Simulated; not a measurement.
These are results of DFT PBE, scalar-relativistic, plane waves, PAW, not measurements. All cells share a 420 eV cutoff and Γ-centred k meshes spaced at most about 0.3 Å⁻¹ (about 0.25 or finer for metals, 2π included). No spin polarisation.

All energies are static (0 K, no zero-point motion).

Two forms of GaB2As2 were relaxed alike.

1.

Space group I4/mmm (No. 139). a = 4.261 Å, b = 4.261 Å, c = 7.679 Å, α = 90.00°, β = 90.00°, γ = 90.00°
| atom | site | symmetry | x | y | z |
| --- | --- | --- | --- | --- | --- |
| Ga | 2a | 4/mmm | 0.0000 | 0.0000 | 0.0000 |
| B | 4e | 4mm | 0.0000 | 0.0000 | 0.3861 |
| As | 4d | -4m2 | 0.0000 | 0.5000 | 0.2500 |

2.

Space group P4/mmm (No. 123). a = 2.928 Å, b = 2.928 Å, c = 8.917 Å, α = 90.00°, β = 90.00°, γ = 90.00°
| atom | site | symmetry | x | y | z |
| --- | --- | --- | --- | --- | --- |
| Ga | 1a | 4/mmm | 0.0000 | 0.0000 | 0.0000 |
| B | 2e | mmm. | 0.0000 | 0.5000 | 0.5000 |
| As | 2h | 4mm | 0.5000 | 0.5000 | 0.3060 |

Question: Which form is favoured at zero pressure, and by what margin per atom?

Answer: Cell 1 is lower, by 30 meV/atom. Cell 1 has space group I4/mmm (No. 139), 13.9 Å³/atom and no gap on its mesh; cell 2 has space group P4/mmm (No. 123), 15.3 Å³/atom and no gap. The shortest distance is 1.75 Å (B–B) in cell 1 and 2.07 Å (B–B) in cell 2. Cell 1 holds B–B pairs (shortest 1.75 Å); in cell 2 the shortest B–B distance is 2.07 Å, near bonding range too. The denser one is the lower, and pressure would at first widen the difference. Even the lower one lies +0.65 eV/atom against the reference forms of the elements (uncorrected), so neither is stable at this level. In cell 1, Ga has 8 As at 2.87 Å and 10 B at 2.97–3.14 Å; B has 1 B at 1.75 Å, 4 As at 2.37 Å and 5 Ga at 2.97–3.14 Å; As has 4 B at 2.37 Å and 4 Ga at 2.87 Å. In cell 2, Ga has 4 Ga at 2.93 Å and 8 As at 3.42 Å; B has 4 B at 2.07 Å and 4 As at 2.27 Å; As is surrounded by 4 B at 2.27 Å, 4 As at 2.93 Å and 4 Ga at 3.42 Å. Both come from invented guesses. The lowest form computed isn't among them: it has space group P-3m1 (No. 164), 17.9 Å³/atom and lies 271 meV/atom below the best shown.

Weakly bound directions are ill-defined at this level, which has no dispersion term (P4/mmm), and this can change margins and order among such cells. In I4/mmm, P4/mmm an odd number of electrons in the primitive cell allows no gap without spin; a larger cell or a magnetic state could open one. Cells relaxed within their symmetry can be saddle points. Some types were kept out of the candidates beforehand, so the set may lack a known form.
